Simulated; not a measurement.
A free-standing Janus 2H monolayer of ZrOSe, relaxed with r2SCAN: 5 runs, each a construction of maximally localised Wannier functions. In-plane lattice: a = 3.392 Å, b = 3.392 Å, γ = 120.0°; thickness between the outer nuclei 2.79 Å. Around Zr lie 3 O at 2.16 Å and 3 Se at 2.71 Å; around O lie 3 Zr at 2.16 Å and 1 Se at 2.79 Å; around Se lie 3 Zr at 2.71 Å and 1 O at 2.79 Å. The calculation is non-magnetic, and the structure need not be a phase that has been made.

```
Zr O Se
1.0
     3.39198    0.00000    0.00000
    -1.69599    2.93754    0.00000
     0.00000    0.00000   30.51401
Zr O Se
1 1 1
Direct
  0.33333 0.66667 0.30529
  0.66667 0.33333 0.33545
  0.66667 0.33333 0.24410
```
Periodic in the plane only; c spans the vacuum.

Windows count from the top of the filled bands; a dash means that no such window was set (without an outer window there is no disentanglement).

| functional | SCF mesh | trial orbitals | functions | mesh | window (eV) | frozen (eV) | Ω total (Å²) | Ω invariant (Å²) | largest spread (Å²) | least projectability | interpolation miss of the model's filled bands (eV, to the nearest computed level) |
| --- | --- | --- | --- | --- | --- | --- | --- | --- | --- | --- | --- |
| PBE | 6×6×1 | O s, O p, Se s, Se p | 8 | 12×12×1 | – | – | 12.72 | 11.33 | 2.33 | 0.58 | 0.002 |
| PBE | 6×6×1 | O p, Se p | 6 | 6×6×1 | – | – | 12.37 | 11.82 | 2.80 | 0.58 | 0.026 |
| r2SCAN | 6×6×1 | O s, O p, Se s, Se p | 8 | 6×6×1 | – | – | 11.61 | 10.25 | 2.06 | 0.59 | 0.018 |
| PBE+SOC | 6×6×1 | O s, O p, Se s, Se p | 16 | 6×6×1 | – | – | 24.09 | 21.26 | 2.16 | 0.55 | – |

Problem. Estimate from these rows what the further settings give.
```
functional  SCF mesh        trial orbitals  functions   mesh  window (eV)  frozen (eV)
       PBE     6×6×1  O s, O p, Se s, Se p          8  6×6×1            –            –
```

Solution.
```json
{"functional": "PBE", "SCF mesh": "6×6×1", "trial orbitals": "O s, O p, Se s, Se p", "functions": "8", "mesh": "6×6×1", "window (eV)": "–", "frozen (eV)": "–", "Ω total (Å²)": "12.03", "Ω invariant (Å²)": "10.63", "largest spread (Å²)": "2.15", "least projectability": "0.58", "interpolation miss of the model's filled bands (eV, to the nearest computed level)": "0.026"}
```

For O s, O p, Se s, Se p with PBE the spread goes 12.03 Å² (6×6×1), 12.72 Å² (12×12×1): finite differences on a coarse mesh understate it.

Only the levels marked +SOC include spin-orbit coupling.

Time and hardware: 5 timed runs behind this (inputs of 3 atoms) took 8.3 to 21 s of wall time each (median 12 s), on one NVIDIA H100 GPU, with 2 threads of AMD EPYC 7R13 (Zen 3). The hosts were shared, so the times are rough. The program was a development build.
